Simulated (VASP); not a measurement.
Write the native input for VASP 6.6.1 that does the following.

| Property | Result |
| --- | --- |
| Task | single point |
| Functional | r2SCAN |
| Potentials or basis | VASP PAW PBE potentials, release 64 (Cu, O) |
| Cutoff | 520 eV |
| k mesh | 10 × 10 × 10 |
| Occupations | fermi-dirac, width 0.05 eV |
| Spin | no spin polarisation |
| Further INCAR settings | ALGO = Normal; EDIFF = 1e-06 |

The structure of CuO lies in POSCAR:

```
CuO
1.0
    2.5525506100      0.0000000000      0.0000000000
    0.0000000000      2.5525506100      0.0000000000
    0.0000000000      0.0000000000      2.5525506100
Cu O
1 1
Direct
    0.0000000000      0.0000000000      0.0000000000
    0.5000000000      0.5000000000      0.5000000000
```

Measurements of this composition are mostly on another form, of space group No. 15.

The input as run:

INCAR

```
SYSTEM = CuO
PREC = Accurate ; ENCUT = 520
EDIFF = 1E-6 ; ISMEAR = -1
SIGMA = 0.05 ; LREAL = .FALSE.
LASPH = .TRUE. ; NELM = 60
ALGO = Normal ; ISIF = 2
LWAVE = .FALSE. ; LCHARG = .TRUE.
METAGGA = R2SCAN ; LMIXTAU = .TRUE.
LELF = .TRUE. ; LVHAR = .TRUE.
```

KPOINTS

```
Automatic mesh
0
G
  10 10 10
  0 0 0
```

Potentials or basis: VASP PAW PBE potentials, release 64 (Cu, O).

The run is started by

```console
$ cat potpaw_PBE.64/Cu/POTCAR potpaw_PBE.64/O/POTCAR > POTCAR
$ mpirun -np 1 vasp_std > vasp.out
```

Results of the run:

The pressure is 13.0 GPa. The band gap on the k mesh is none (metal or under the smearing width).

Caveat: the PAW data sets were made with another functional, which shifts forces and pressure a little; an odd number of electrons without spin polarisation forces a metal; a magnetic or distorted state may lie lower; the run has no spin polarisation; semilocal functionals often make such compounds metallic where correlation or magnetic order opens a gap, which also shifts bond lengths.

Run time: 42 s on 1 thread of Intel(R) Xeon(R) Platinum 8259CL CPU @ 2.50GHz (Skylake/Cascade Lake), with other jobs on the host, peak memory 0.13 GiB.
